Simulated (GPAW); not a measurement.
# free-standing square Nb monolayer, spacing 3.069 A: cost and accuracy of the functional

Two starts of free-standing square Nb monolayer, spacing 3.069 A are run at each set of the functional. What moves?

Calculated with GPAW 26.7.0; several functionals; plane waves with GPAW's PAW setups, scalar-relativistic.

### Step 1. The starting structure

The cell holds 1 atom: 1 Nb. Cell: a = 3.069 Å, b = 3.069 Å, c = 14.000 Å, α = 90.0°, β = 90.0°, γ = 90.0°. model lattice. Vacuum lies along c.

### Step 2. Set 1 (LDA), start ferro +

Each set takes another functional on the same cell and mesh.

order1.py

```python
import json
import numpy as np
from ase import Atoms
from ase.parallel import paropen, parprint
from gpaw import GPAW

atoms = Atoms(['Nb'],
    cell=[[3.069, 0.0, 0.0],
         [0.0, 3.069, 0.0],
         [0.0, 0.0, 14.0]],
    scaled_positions=[[0.0, 0.0, 0.5]],
    pbc=True,
    magmoms=[1.0])
atoms.calc = GPAW(mode={'name': 'pw', 'ecut': 600},
    xc='LDA',
    kpts={'size': (10, 10, 1), 'gamma': True},
    occupations={'name': 'marzari-vanderbilt', 'width': 0.1},
    convergence={'density': 1e-05, 'energy': 1e-05},
    maxiter=200,
    eigensolver='davidson',
    symmetry={'tolerance': 1e-4},
    txt='order1.txt')
e = atoms.get_potential_energy(force_consistent=True)
res = {'free_energy': e, 'energy_sigma0': atoms.get_potential_energy(), 'fermi_energy': atoms.calc.get_fermi_level()}
res['moments'] = atoms.get_magnetic_moments().tolist()
res['total'] = atoms.get_magnetic_moment()
parprint('site moments (muB):', np.round(res['moments'], 3))
parprint(f"total moment: {res['total']:.3f} muB")
parprint(f'free energy: {e:.6f} eV')
atoms.calc.write('order1.gpw')
with paropen('results.json', 'w') as f:
    json.dump(res, f)
```

Run with:

```bash
$ OMP_NUM_THREADS=1 python3 order1.py > order1.log
```

The log of the run:

```text
site moments (muB): [0.111]
total moment: 0.197 muB
free energy: -7.078593 eV

--- order1.txt ---
Input parameters:
  mode=PW(ecut=600),
  convergence={'density': 1e-05, 'energy': 1e-05},
  eigensolver=Davidson(niter=2),
  kpts=MonkhorstPack(size=(10, 10, 1), gamma=True),
  maxiter=200,
  occupations=Occupations(name='marzari-vanderbilt', width=0.1),
  symmetry=Symmetry(tolerance=0.0001),
  xc=XC(name='LDA')

Diagonalizing LCAO Hamiltonian
Converting LCAO to pw mode
   .-------.
  /|       |
 * |       |
 | |       |
 | |       |
 | |       |
 | |       |
 | |       |
 | |       |
 | |       |
 Nb|       |
 | |       |
 | |       |
 | |       |
 | |       |
 | |       |
 | |       |
 | .-------.
 |/       /
 *-------*

Atoms  # Å, Bohr magnetons
|   | symbol |        x |        y |        z |    initial magnetic moments |
|---|--------|----------|----------|----------|-----------------------------|
| 0 |     Nb | 0.000000 | 0.000000 | 7.000000 | ( 0.0000,  0.0000,  1.0000) |

Unit cell  # Å
| periodic |        x |        y |         z |   lengths |    angles |
|----------|----------|----------|-----------|-----------|-----------|
|      yes | 3.069000 | 0.000000 |  0.000000 |  3.069000 | 90.000000 |
|      yes | 0.000000 | 3.069000 |  0.000000 |  3.069000 | 90.000000 |
|      yes | 0.000000 | 0.000000 | 14.000000 | 14.000000 | 90.000000 |

Number of symmetries: 16

BZ-sampling:
  Number of BZ points: 100
  Number of IBZ points: 21

  Monkhorst-Pack size: [10, 10, 1]
  Monkhorst-Pack shift: [0.05, 0.05, 0.0]

Plane wave coefficients: 4438
Cutoff: 600.0 eV

Spin-components: 2 (collinear spins)
Bands:           13
Projectors:      6
Spin-degeneracy: 1
Datatype:        complex128

Parallelization:
  kpt:    1
  domain: 1
  band:   1

Density:
  Valence electrons: 13.0
  Components: 2
  Grid points: [18 18 80]
  Charge: 0.0  # |e|

Potential:
  Grid points: [18 18 80]

[... setups left out ...]
Reference energy: -103795.530058  # eV

eigensolver:
  Davidson
  Converge bands: occupied
  niter=2

density mixing:
  MSR1-Mixer
  Pratt-step length: 0.05
  Maximum mixing coefficient: 0.75
  Old densities: 10
  SVD Regularization: 0.005
  Good broyden scale: 1.0
  Trust region scale: 1.0
  Backstep threshold: 4.0
  History deletion threshold: 6.0
  Fourier metric: weight=20.0, sigma=0.015

occupation numbers:
  Marzari-Vanderbilt:
    width: 0.1000  # eV

poisson solver:
  ecut: 4800.0  # eV

xc functional:
  name: None

convergence criteria:
- Maximum integral of absolute [dens]ity change: 1e-05 electrons / valence electron
- Maximum [total energy] change in last 3 cyles: 1e-05 eV / valence electron
- Maximum integral of absolute [eigenst]ate change: 4e-08 eV^2 / valence electron
maximum number of iterations: 200

SCF iterations
|iter     |      energy | eigst |  dens |  magmom |
|---------|-------------|-------|-------|---------|
|iter:   1|       0s |   -7.424496 | -0.25 |       |  +0.9884|
|iter:   2|       2s |   -7.350922 | -1.34 | -0.90 |  +0.9674|
|iter:   3|       3s |   -7.076246 | -1.38 | -0.95 |  +0.8759|
|iter:   4|       5s |   -7.072047 | -2.01 | -1.43 |  +0.7637|
|iter:   5|       7s |   -7.073047 | -2.84 | -1.72 |  +0.7142|
|iter:   6|       8s |   -7.075580 | -3.19 | -1.90 |  +0.6115|
|iter:   7|      10s |   -7.076086 | -3.68 | -2.31 |  +0.5734|
|iter:   8|      12s |   -7.077544 | -3.93 | -2.41 |  +0.4343|
|iter:   9|      13s |   -7.078112 | -4.30 | -2.48 |  +0.3599|
|iter:  10|      15s |   -7.078439 | -4.37 | -2.66 |  +0.2537|
|iter:  11|      17s |   -7.078498 | -4.62 | -2.63 |  +0.2741|
|iter:  12|      18s |   -7.078550c| -5.26 | -2.97 |  +0.2236|
|iter:  13|      20s |   -7.078578c| -5.54 | -2.88 |  +0.2208|
|iter:  14|      22s |   -7.078590c| -5.63 | -3.21 |  +0.2049|
|iter:  15|      23s |   -7.078592c| -6.03 | -3.48 |  +0.2038|
|iter:  16|      25s |   -7.078593c| -6.83 | -4.22 |  +0.1989|
|iter:  17|      26s |   -7.078593c| -7.17 | -4.18 |  +0.1977|
|iter:  18|      28s |   -7.078593c| -7.84c| -5.02c|  +0.1973|

Converged in 18 steps
Energy contributions relative to reference atoms: (reference = -103795.530058)

Energy contributions:
  Kinetic:         -18.947224
  Coulomb:          12.522344
  Zero:             -0.025082
  External:          0.000000
  Xc:               -0.628049
  Entropy:          -0.000583
  Spinorbit:         0.000000
  ----------------------------
  Free energy:      -7.078593
  Extrapolated:     -7.078593

dipole moment: (-11.234964, -11.234964, 0.000001)  # |e|*Ang

Total magnetic moment: (0.000000, 0.000000, 0.197298)

Local magnetic moments
|        x |        y |        z |
|----------|----------|----------|
| 0.000000 | 0.000000 | 0.111269 |  # Nb   0

Fermi level: -2.223
Eigenvalues  # (at kpt = [0.000, 0.000, 0.000])
| band index |      eig [eV] | occ [0-1] |      eig [eV] | occ [0-1] |
|------------|---------------|-----------|---------------|-----------|
|          0 |       -57.429 |     1.000 |       -57.354 |     1.000 |
|          1 |       -33.724 |     1.000 |       -33.610 |     1.000 |
|          2 |       -33.169 |     1.000 |       -33.101 |     1.000 |
|          3 |       -33.169 |     1.000 |       -33.101 |     1.000 |
|          4 |        -5.764 |     1.000 |        -5.700 |     1.000 |
|          5 |        -3.800 |     1.000 |        -3.733 |     1.000 |
|          6 |        -2.776 |     1.000 |        -2.642 |     1.000 |
|          7 |        -1.381 |     0.000 |        -1.288 |     0.000 |
|          8 |        -0.364 |     0.000 |        -0.254 |     0.000 |
|          9 |        -0.364 |     0.000 |        -0.254 |     0.000 |
|         10 |         0.844 |     0.000 |         0.912 |     0.000 |
|         11 |         1.942 |     0.000 |         1.966 |     0.000 |
|         12 |         2.942 |     0.000 |         2.967 |     0.000 |

No gap
No difference between direct/indirect transitions
```

Wall time 33 s (1 MPI rank of Intel Xeon Platinum 8488C (Sapphire Rapids), shared host); peak memory 0.24 GiB.

This step gave:

```
magnetization  : 0.1973 μB
final state    : weakly magnetic
largest moment : 0.1113 μB
```

After 18 cycles the largest moment is only 0.111 μB.

### Step 3. Set 1 (LDA), start antiferro q=(0,1/2,0) +-

The second start gives the energy difference between the two end states, the quantity that is followed from set to set. Its q is in fractions of the reciprocal vectors of the first run's cell.

order2.py is the script of step 2 with these lines changed:

```diff
@@ -6,12 +6,13 @@
 
-atoms = Atoms(['Nb'],
+atoms = Atoms(['Nb', 'Nb'],
     cell=[[3.069, 0.0, 0.0],
-         [0.0, 3.069, 0.0],
+         [0.0, 6.138, 0.0],
          [0.0, 0.0, 14.0]],
-    scaled_positions=[[0.0, 0.0, 0.5]],
+    scaled_positions=[[0.0, 0.0, 0.5],
+         [0.0, 0.5, 0.5]],
     pbc=True,
-    magmoms=[1.0])
+    magmoms=[1.0, -1.0])
 atoms.calc = GPAW(mode={'name': 'pw', 'ecut': 600},
     xc='LDA',
-    kpts={'size': (10, 10, 1), 'gamma': True},
+    kpts={'size': (10, 5, 1), 'gamma': True},
     occupations={'name': 'marzari-vanderbilt', 'width': 0.1},
@@ -21,3 +22,3 @@
     symmetry={'tolerance': 1e-4},
-    txt='order1.txt')
+    txt='order2.txt')
 e = atoms.get_potential_energy(force_consistent=True)
@@ -29,3 +30,3 @@
 parprint(f'free energy: {e:.6f} eV')
-atoms.calc.write('order1.gpw')
+atoms.calc.write('order2.gpw')
 with paropen('results.json', 'w') as f:
```

Run with:

```bash
$ OMP_NUM_THREADS=1 python3 order2.py > order2.log
```

The log of the run:

```text
site moments (muB): [ 0.243 -0.241]
total moment: 0.004 muB
free energy: -14.157257 eV

--- order2.txt ---
Input parameters:
  mode=PW(ecut=600),
  convergence={'density': 1e-05, 'energy': 1e-05},
  eigensolver=Davidson(niter=2),
  kpts=MonkhorstPack(size=(10, 5, 1), gamma=True),
  maxiter=200,
  occupations=Occupations(name='marzari-vanderbilt', width=0.1),
  symmetry=Symmetry(tolerance=0.0001),
  xc=XC(name='LDA')

Diagonalizing LCAO Hamiltonian
Converting LCAO to pw mode
     .-------.
    /|       |
   / |       |
  /  |       |
 *   |       |
 |   |       |
 |   |       |
 |   |       |
 |   |       |
 |   |       |
 | Nb|       |
 |   |       |
 Nb  |       |
 |   |       |
 |   |       |
 |   |       |
 |   |       |
 |   .-------.
 |  /       /
 | /       /
 |/       /
 *-------*

Atoms  # Å, Bohr magnetons
|   | symbol |        x |        y |        z |    initial magnetic moments |
|---|--------|----------|----------|----------|-----------------------------|
| 0 |     Nb | 0.000000 | 0.000000 | 7.000000 | ( 0.0000,  0.0000,  1.0000) |
| 1 |     Nb | 0.000000 | 3.069000 | 7.000000 | ( 0.0000,  0.0000, -1.0000) |

Number of symmetries: 8

BZ-sampling:
  Number of BZ points: 50
  Number of IBZ points: 18

  Monkhorst-Pack size: [10, 5, 1]
  Monkhorst-Pack shift: [0.05, 0.0, 0.0]

Plane wave coefficients: 8844
Cutoff: 600.0 eV

Spin-components: 2 (collinear spins)
Bands:           20
Projectors:      12
Spin-degeneracy: 1
Datatype:        complex128

Parallelization:
  kpt:    1
  domain: 1
  band:   1

Density:
  Valence electrons: 26.0
  Components: 2
  Grid points: [18 35 80]
  Charge: 0.0  # |e|

[...]
|iter:  20|      81s |  -14.157256c| -6.14 | -4.89 |  +0.0034|
|iter:  21|      85s |  -14.157256c| -6.59 | -5.17c|  +0.0035|
|iter:  22|      89s |  -14.157257c| -6.86 | -5.31c|  +0.0036|
|iter:  23|      93s |  -14.157257c| -7.50c| -5.49c|  +0.0037|

Converged in 23 steps
Energy contributions relative to reference atoms: (reference = -207591.060117)

Energy contributions:
  Kinetic:         -37.597475
  Coulomb:          24.834148
  Zero:             -0.051253
  External:          0.000000
  Xc:               -1.339591
  Entropy:          -0.003086
  Spinorbit:         0.000000
  ----------------------------
  Free energy:     -14.157257
  Extrapolated:    -14.157257

dipole moment: (-22.468753, -22.468745, 0.000003)  # |e|*Ang

Total magnetic moment: (0.000000, 0.000000, 0.003727)

Local magnetic moments
|        x |        y |         z |
|----------|----------|-----------|
| 0.000000 | 0.000000 |  0.243457 |  # Nb   0
| 0.000000 | 0.000000 | -0.241345 |  # Nb   1

Fermi level: -2.217
Eigenvalues  # (at kpt = [0.000, 0.000, 0.000])
| band index |      eig [eV] | occ [0-1] |      eig [eV] | occ [0-1] |
|------------|---------------|-----------|---------------|-----------|
|          0 |       -57.433 |     1.000 |       -57.433 |     1.000 |
|        ... |               |           |               |           |
|          5 |       -33.180 |     1.000 |       -33.179 |     1.000 |
|          6 |       -33.103 |     1.000 |       -33.103 |     1.000 |
|          7 |       -33.029 |     1.000 |       -33.028 |     1.000 |
|          8 |        -5.732 |     1.000 |        -5.731 |     1.000 |
[...]
|         16 |        -0.754 |     0.000 |        -0.753 |     0.000 |
|         17 |        -0.324 |     0.000 |        -0.323 |     0.000 |
|         18 |        -0.287 |     0.000 |        -0.286 |     0.000 |
|         19 |         0.019 |     0.000 |         0.020 |     0.000 |

No gap
No difference between direct/indirect transitions
```

Run time: 1.7 min. Hardware: 1 MPI rank; peak memory 0.38 GiB.

Read from the output:

| Item | Value |
| --- | --- |
| magnetization | 0 μB |
| final state | antiferromagnetic |
| largest moment | 0.2435 μB |

This start lies -0.0 meV a seeded atom from the first; its largest moment is 0.243 μB.

### Step 4. Set 2 (PBE), start ferro +

order1.py is the script of step 2 with these lines changed:

```diff
@@ -14,3 +14,3 @@
 atoms.calc = GPAW(mode={'name': 'pw', 'ecut': 600},
-    xc='LDA',
+    xc='PBE',
     kpts={'size': (10, 10, 1), 'gamma': True},
```

Run with:

```bash
$ OMP_NUM_THREADS=1 python3 order1.py > order1.log
```

The log of the run:

```text
site moments (muB): [0.401]
total moment: 0.701 muB
free energy: -6.596273 eV

--- order1.txt ---
Input parameters:
  mode=PW(ecut=600),
  convergence={'density': 1e-05, 'energy': 1e-05},
  eigensolver=Davidson(niter=2),
  kpts=MonkhorstPack(size=(10, 10, 1), gamma=True),
  maxiter=200,
  occupations=Occupations(name='marzari-vanderbilt', width=0.1),
  symmetry=Symmetry(tolerance=0.0001),
  xc=XC(name='PBE')

[...]
|          3 |       -33.061 |     1.000 |       -32.774 |     1.000 |
|          4 |        -5.555 |     1.000 |        -5.278 |     1.000 |
[...]
|          9 |        -0.213 |     0.000 |         0.143 |     0.000 |
|         10 |         1.107 |     0.000 |         1.350 |     0.000 |
|         11 |         1.899 |     0.000 |         2.058 |     0.000 |
|         12 |         2.882 |     0.000 |         3.064 |     0.000 |

No gap
No difference between direct/indirect transitions


[key lines of the parts left out:]
Free energy:      -6.596273
Converged in 17 steps
dipole moment: (-11.211088, -11.211088, 0.000001)  # |e|*Ang
Fermi level: -1.902
```

The job ended after 31 s (1 MPI rank; peak memory 0.24 GiB).

Read from the output:

```yaml
magnetization: 0.7011 μB
final_state: ferromagnetic
largest_moment: 0.4014 μB
```

The largest moment moves by +0.29 μB from set 1, at 0.92 times its CPU time.

### Step 5. Set 2 (PBE), start antiferro q=(0,1/2,0) +-

order2.py is the script of step 3 with these lines changed:

```diff
@@ -15,3 +15,3 @@
 atoms.calc = GPAW(mode={'name': 'pw', 'ecut': 600},
-    xc='LDA',
+    xc='PBE',
     kpts={'size': (10, 5, 1), 'gamma': True},
```

Run with:

```bash
$ OMP_NUM_THREADS=1 python3 order2.py > order2.log
```

The log of the run:

```text
site moments (muB): [ 1.485 -1.485]
total moment: 0.000 muB
free energy: -13.312232 eV

--- order2.txt ---
Input parameters:
  mode=PW(ecut=600),
  convergence={'density': 1e-05, 'energy': 1e-05},
  eigensolver=Davidson(niter=2),
  kpts=MonkhorstPack(size=(10, 5, 1), gamma=True),
  maxiter=200,
  occupations=Occupations(name='marzari-vanderbilt', width=0.1),
  symmetry=Symmetry(tolerance=0.0001),
  xc=XC(name='PBE')

[...]
|          7 |       -32.240 |     1.000 |       -32.240 |     1.000 |
|          8 |        -5.486 |     1.000 |        -5.486 |     1.000 |
[...]
|         16 |        -0.554 |     0.000 |        -0.554 |     0.000 |
|         17 |        -0.496 |     0.000 |        -0.496 |     0.000 |
|         18 |         0.450 |     0.000 |         0.450 |     0.000 |
|         19 |         1.160 |     0.000 |         1.160 |     0.000 |

No gap
No difference between direct/indirect transitions


[key lines of the parts left out:]
Free energy:     -13.312232
Converged in 37 steps
dipole moment: (-22.392653, -22.392653, 0.000003)  # |e|*Ang
Fermi level: -1.875
```

Wall time 2.8 min (1 MPI rank); peak memory 0.4 GiB.

This step gave:

```yaml
magnetization: 0 μB
final_state: antiferromagnetic
largest_moment: 1.485 μB
```

This start lies -59.8 meV a seeded atom from the first, a change of -59.8 meV since set 1; its largest moment is 1.48 μB.

### Step 6. Set 3 (revPBE), start ferro +

order1.py is the script of step 4 with these lines changed:

```diff
@@ -14,3 +14,3 @@
 atoms.calc = GPAW(mode={'name': 'pw', 'ecut': 600},
-    xc='PBE',
+    xc='revPBE',
     kpts={'size': (10, 10, 1), 'gamma': True},
```

Run with:

```bash
$ OMP_NUM_THREADS=1 python3 order1.py > order1.log
```

The log of the run:

```text
gpaw.KohnShamConvergenceError

--- order1.txt ---
Input parameters:
  mode=PW(ecut=600),
  convergence={'density': 1e-05, 'energy': 1e-05},
  eigensolver=Davidson(niter=2),
  kpts=MonkhorstPack(size=(10, 10, 1), gamma=True),
  maxiter=200,
  occupations=Occupations(name='marzari-vanderbilt', width=0.1),
  symmetry=Symmetry(tolerance=0.0001),
  xc=XC(name='revPBE')

Diagonalizing LCAO Hamiltonian
Converting LCAO to pw mode
   .-------.
  /|       |
 * |       |
 | |       |
 | |       |
 | |       |
 | |       |
 | |       |
[...]
Nb|       |
[...]
|iter:   2|       2s |   -6.555371 | -1.26 | -0.95 |  +0.9725|
|iter:   3|       4s |   -6.350248 | -1.33 | -1.00 |  +0.9565|
|iter:   4|       6s |   -6.362359 | -1.89 | -1.52 |  +0.8972|
|iter:   5|       8s |   -6.366262 | -2.58 | -1.74 |  +0.8720|
|iter:   6|      10s |   -6.371840 | -2.81 | -1.95 |  +0.8284|
[...]
[... 180 iterations left out ...]
[...]
|iter: 197|     325s |   -6.377338 | -5.12 | -2.36 |  +1.2175|
|iter: 198|     326s |   -6.378383 | -4.56 | -2.31 |  +1.2726|
|iter: 199|     328s |   -6.377445 | -4.90 | -2.29 |  +1.2246|
|iter: 200|     329s |   -6.376965 | -4.43 | -2.30 |  +1.1919|
```

Elapsed: 5.6 min, on 1 MPI rank; peak memory 0.26 GiB.

The run stopped without converging, so none of its numbers is a property of the system.

A smaller mixing step or another start is the usual next try.

### Step 7. Set 3 (revPBE), start antiferro q=(0,1/2,0) +-

order2.py is the script of step 5 with these lines changed:

```diff
@@ -15,3 +15,3 @@
 atoms.calc = GPAW(mode={'name': 'pw', 'ecut': 600},
-    xc='PBE',
+    xc='revPBE',
     kpts={'size': (10, 5, 1), 'gamma': True},
```

Run with:

```bash
$ OMP_NUM_THREADS=1 python3 order2.py > order2.log
```

The log of the run:

```text
site moments (muB): [ 1.555 -1.555]
total moment: 0.000 muB
free energy: -12.936527 eV

--- order2.txt ---
Input parameters:
  mode=PW(ecut=600),
  convergence={'density': 1e-05, 'energy': 1e-05},
  eigensolver=Davidson(niter=2),
  kpts=MonkhorstPack(size=(10, 5, 1), gamma=True),
  maxiter=200,
  occupations=Occupations(name='marzari-vanderbilt', width=0.1),
  symmetry=Symmetry(tolerance=0.0001),
  xc=XC(name='revPBE')
[...]
|          7 |       -32.100 |     1.000 |       -32.100 |     1.000 |
|          8 |        -5.379 |     1.000 |        -5.379 |     1.000 |
[...]
|         16 |        -0.402 |     0.000 |        -0.402 |     0.000 |
|         17 |        -0.365 |     0.000 |        -0.365 |     0.000 |
|         18 |         0.622 |     0.000 |         0.622 |     0.000 |
|         19 |         1.380 |     0.000 |         1.380 |     0.000 |

No gap
No difference between direct/indirect transitions


[key lines of the parts left out:]
Free energy:     -12.936527
Converged in 26 steps
dipole moment: (-22.383696, -22.383694, 0.000003)  # |e|*Ang
Fermi level: -1.791
```

Run time: 2.1 min. Hardware: 1 MPI rank; peak memory 0.4 GiB.

Read from the output:

- magnetization: 0 μB
- final state: antiferromagnetic
- largest moment: 1.555 μB

The largest moment moves by +0.07 μB from set 2, at 0.73 times its CPU time.

### Step 8. Set 4 (RPBE), start ferro +

order1.py is the script of step 6 with these lines changed:

```diff
@@ -14,3 +14,3 @@
 atoms.calc = GPAW(mode={'name': 'pw', 'ecut': 600},
-    xc='revPBE',
+    xc='RPBE',
     kpts={'size': (10, 10, 1), 'gamma': True},
```

Run with:

```bash
$ OMP_NUM_THREADS=1 python3 order1.py > order1.log
```

The log of the run:

```text
gpaw.KohnShamConvergenceError

--- order1.txt ---
Input parameters:
  mode=PW(ecut=600),
  convergence={'density': 1e-05, 'energy': 1e-05},
  eigensolver=Davidson(niter=2),
  kpts=MonkhorstPack(size=(10, 10, 1), gamma=True),
  maxiter=200,
  occupations=Occupations(name='marzari-vanderbilt', width=0.1),
  symmetry=Symmetry(tolerance=0.0001),
  xc=XC(name='RPBE')

Diagonalizing LCAO Hamiltonian
Converting LCAO to pw mode
   .-------.
  /|       |
 * |       |
 | |       |
 | |       |
 | |       |
 | |       |
 | |       |
[...]
Nb|       |
[...]
|iter:   4|       5s |   -6.315074 | -1.87 | -1.53 |  +0.9024|
|iter:   5|       7s |   -6.318702 | -2.57 | -1.74 |  +0.8806|
|iter:   6|       8s |   -6.323937 | -2.80 | -1.95 |  +0.8403|
[...]
[... 180 iterations left out ...]
[...]
|iter: 195|     304s |   -6.325870 | -4.18 | -2.76 |  +0.9380|
|iter: 196|     305s |   -6.325502 | -4.36 | -2.80 |  +0.8894|
|iter: 197|     307s |   -6.326026 | -4.42 | -2.60 |  +0.9626|
|iter: 198|     308s |   -6.325921 | -5.67 | -2.82 |  +0.9468|
|iter: 199|     310s |   -6.325901c| -6.65 | -2.79 |  +0.9430|
|iter: 200|     312s |   -6.325858c| -6.19 | -2.78 |  +0.9361|
```

Elapsed: 5.3 min, on 1 MPI rank; peak memory 0.25 GiB.

No converged result was reached; the numbers in the log don't describe the system.

A smaller mixing step or another start is the usual next try.

(Continued in part 2 of 2.)

[Logs and program files are shortened in this print: banners, set-up blocks, solver, clock and traceback lines can be left out without a mark of their own.]

[Logs are printed without paths, hosts, clocks, repeated set-up lines and the standing remarks that a program may print on its own settings, such as how far it seeks lower states.]

[Hosts, paths, dates, database ids (printed as entryN), source tags and the programs' standing remarks are cut or masked in the printed files.]

[Where a cell is said to come from a database of computed structures, the database is the Materials Project.]
